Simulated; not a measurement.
An input:

```yaml
crystal:
  lattice:
    - [3.5424242727, 0.0, 0.0]
    - [-1.7712121364, 3.0678294112, 0.0]
    - [0.0, 0.0, 12.1164491302]
  atoms:
    - { symbol: Nd, position: [1.0, 0.0, 1.0], spin: 3.683 }
    - { symbol: Nd, position: [1.0, 0.0, 0.5], spin: 3.683 }
    - { symbol: Nd, position: [0.3333333333, 0.6666666667, 0.75], spin: -3.688 }
    - { symbol: Nd, position: [0.6666666667, 0.3333333333, 0.25], spin: -3.688 }
hamiltonian:
  xc: revpbe
  pseudopotentials:
    kind: paw
    paw:
      Nd: "pseudopotentials/Nd.paw"
basis:
  ecutwfc: 420
  fft_grid_basis: typed
kpoints:
  mp_grid: { grid: [13, 13, 4], shift: [0, 0, 0] }
magnetization:
  spin_polarized: true
scf:
  occupations: { method: fermi_dirac, width: 0.05 }
output:
  stress: true
```

Terminal output

```
band count auto-derived: 59 (N_el = 56.0; filled up to band 28; 43 by the electrons, moments and atoms)
Engine: dft, x86_64-unknown-linux-gnu
Pseudopotentials: kind: paw
Pseudopotential: Nd, paw, valence charge 14, recommended cutoff 420 eV (normal) 
Functional definition: revPBE
  parameter kappa = 1.245
  parameter beta = 0.06672455060314922
  exchange = pbe_x(kappa = kappa, mu = beta*pi^2/3)
  correlation = pbe_c(beta = beta)
Crystal: 4 atoms, lattice volume = 131.676 Å³
Basis set: ecut = 420 eV, 2555 PW (Γ)
Bands: 59, of which v1, the nominal top of the filled ones, is band 28 counted from 1 (27 counted from 0)
Symmetry: 24 space group operations
Space group: P63/mmc (ITA 194), of the structure as read, at distance tolerance 5.1e-5 Å
Magnetic group: BNS 194.263 (UNI 1493), of the structure as read, at distance tolerance 5.1e-5 Å
k-points: 63 of 676
Non-local potential: Nd, projectors of the file, l = 0: 3, l = 1: 2, l = 2: 2, l = 3: 3
PAW form: soft (Blöchl's): semilocal exchange-correlation on the pseudo side does not see the compensation charge
PAW frozen core: Nd, regenerated for the run's functional, and the local potential with it (the file was generated under x = pbe(κ = 0.804, μ = 0.2195149727645171), c = pbe(β = 0.06672455060314922))
PAW one-centre angular grid: Nd, 590 points (default); XC on 64 Gauss nodes
Initial density: superposition of atomic densities (chi_scale 0.1, normalization cell)
Starting moments: Σ|m| = 14.742 μB on 4 of 4 sites
Initial wavefunctions: pseudopotential atomic-orbital guess
Functional: x = revpbe(κ = 1.245, μ = 0.2195149727645171), c = pbe(β = 0.06672455060314922)
iter 1 solved again at ethr=4.35e-4 eV; its pass at ethr=3.10e-3 eV (dr2=2.44e-1 eV) is discarded
SCF iter   1: F=—  HF=-29347.913857 eV  |F-HF|=—  |Δ(HF+E_count)|=         —  Δρ=5.10e-2 (↑5.10e-2 ↓5.10e-2)  dr2=2.49e-1  dr2_m=3.07e0  M=-0.080 μB ∫|m|=14.178 μB  β_m=0.30  ethr=4.35e-4  ⟨swp⟩=3.0  Hψ=32871  notcnv=0
Mixer restart at iter 1: flushing history
spin=Collinear: Kerker preconditioning applied to the charge; magnetization (m = ρ↑ − ρ↓) channel mixes plain (no charge-response kernel on spin).
SCF iter   2: F=—  HF=-29349.264814 eV  |F-HF|=—  |Δ(HF+E_count)|=         —  Δρ=3.75e-2 (↑3.75e-2 ↓3.74e-2)  dr2=6.21e-2  dr2_m=1.67e0  M=-0.084 μB ∫|m|=14.362 μB  β_m=0.30  ethr=4.35e-4  ⟨swp⟩=2.0  Hψ=14868  notcnv=0
...
Magnetization: -0.0732 μB (27.9634 up, 28.0366 down)
Absolute magnetization: 15.2750 μB (∫|ρ↑−ρ↓|, with the PAW one-centre terms)
Spin contamination: 7.2864 ħ² per cell (⟨S²⟩ above its minimum at these occupations)
Per-site moments (μB) at R_I (Å): [(3.5733869209877045, 1.4612500125028456), (3.5733869209877045, 1.4612500125028456), (-3.598105670880409, 1.4612500125028456), (-3.598105670880408, 1.4612500125028456)]
Free energy (F): -29352.464135 eV
Harris-Foulkes:  -29352.464135 eV  (|F-HF|=2.76e-9)
Internal energy: -29352.375731 eV  (E = F + TS)
E sigma→0 (E₀):  -29352.419933 eV
Entropy (-TS):   -0.088405 eV (-22.101 meV/atom)
Fermi energy:    12.625003 eV
--- Per-component energies (eV) ---
  E_band       = -30.605245
  E_kinetic    = 1433.273216
  E_local      = -2934.875402  (includes V_loc(G=0)·N_el)
  E_nonlocal   = 209.426268
  E_hartree    = 1169.540130
  E_xc         = -894.037044
  E_vxc        = -963.376601  (∫ρ·V_xc dr)
  E_paw        = -23250.058566  (= ΣΔE_a)
  E_vpaw       = -114.131463  (= ΣTr[D̂ρ^β])
  E_aug_tail   = -0.000000  (compensation charges beyond the density's cutoff)
  E_ewald      = -5085.357160
  E_core_change = -0.287172  (= ΣΔE_core)
  E_smearing   = -0.088405  (= −TS)
  E_closure    = 0.000000  (closes the sum)
  Σ components = -29352.464135   (vs F -29352.464135, Δ=0.00e0)
--- Stress (GPa, compression-positive) ---
        2.626476       0.000000      -0.000000
        0.000000       2.626476      -0.000000
       -0.000000      -0.000000       2.555713
  P = ⅓ Tr σ = 2.6029 GPa (26.029 kbar)
--- Band table (eV; the first three rows and the last of 154) ---
  k-point 0 ↑: bands = ["-24.7023", "-24.6998", "-23.0887", "-23.0846", "-6.2232", "-5.9993", "-5.3829", "-5.3829", "-5.3800", "-5.3800", "-4.7812", "-4.4844", "-4.0693", "-4.0693", "-4.0650", "-4.0650", "8.9534", "10.0391", "10.8233", "11.0321", "12.1584", "12.1584", "12.1693", "12.1721", "12.1721", "12.1746", "12.2678", "12.3855", "13.0945", "13.1159", "13.1874", "13.1874", "13.2112", "13.2112", "13.3752", "14.0693", "14.1543", "14.3026", "14.3026", "14.3651", "14.3651", "14.3796", "14.4150", "14.5508", "14.6233", "14.6233", "14.6670", "14.6670", "14.8401", "15.0799", "15.0799", "15.1426", "15.3293", "15.3293", "15.4527", "15.4808", "15.4878", "15.4878", "15.5260"]
  k-point 1 ↑: bands = ["-24.7019", "-24.7001", "-23.0881", "-23.0852", "-6.1952", "-6.0382", "-5.3825", "-5.3825", "-5.3804", "-5.3804", "-4.7318", "-4.5232", "-4.0687", "-4.0687", "-4.0657", "-4.0657", "9.0662", "9.7906", "10.9306", "11.0349", "12.1603", "12.1603", "12.1700", "12.1700", "12.1708", "12.1740", "12.2921", "12.3739", "13.0967", "13.1129", "13.1907", "13.1907", "13.2075", "13.2075", "13.5200", "14.0719", "14.1442", "14.3100", "14.3100", "14.3531", "14.3531", "14.3816", "14.3941", "14.5243", "14.6372", "14.6372", "14.6702", "14.6702", "14.8479", "15.0404", "15.1171", "15.1171", "15.3306", "15.3306", "15.4241", "15.4241", "15.4517", "15.4625", "15.4948"]
  k-point 2 ↑: bands = ["-24.7010", "-24.7010", "-23.0866", "-23.0866", "-6.1219", "-6.1219", "-5.3815", "-5.3815", "-5.3815", "-5.3815", "-4.6224", "-4.6224", "-4.0672", "-4.0672", "-4.0672", "-4.0672", "9.3774", "9.3774", "11.0204", "11.0204", "12.1651", "12.1651", "12.1651", "12.1651", "12.1727", "12.1727", "12.3394", "12.3394", "13.1050", "13.1050", "13.1989", "13.1989", "13.1989", "13.1989", "13.8293", "13.8293", "14.3295", "14.3295", "14.3295", "14.3295", "14.3331", "14.3331", "14.4016", "14.4016", "14.6618", "14.6618", "14.6618", "14.6618", "14.8935", "14.8935", "15.2273", "15.2273", "15.2273", "15.2273", "15.4299", "15.4299", "15.4299", "15.4299", "15.4513"]
  k-point 76 ↓: bands = ["-24.5358", "-24.5357", "-22.9555", "-22.9555", "-6.2937", "-6.2664", "-6.1119", "-6.0991", "-5.8318", "-5.8124", "-5.0039", "-4.9550", "-4.8229", "-4.7988", "-4.5571", "-4.5009", "11.6929", "11.7229", "11.8758", "12.0624", "12.1002", "12.1326", "12.1945", "12.2590", "12.4400", "12.5485", "12.5988", "12.7232", "12.7668", "12.8405", "13.0412", "13.0592", "13.0911", "13.1136", "13.1168", "13.2722", "13.3069", "13.4397", "13.6217", "13.9468", "14.2639", "14.3624", "14.4662", "14.5114", "14.5319", "14.5745", "14.6128", "14.7686", "15.0039", "15.0155", "15.2200", "15.2421", "15.2624", "15.2809", "15.3773", "15.3792", "15.8001", "15.9140", "16.9030"]
```

The f occupation was not exhaustively searched.

Cost: the revPBE equation of state behind this (4 atoms in its input) took 8.2 min (wall time) on 4 threads (processor not recorded). The program was a development build.
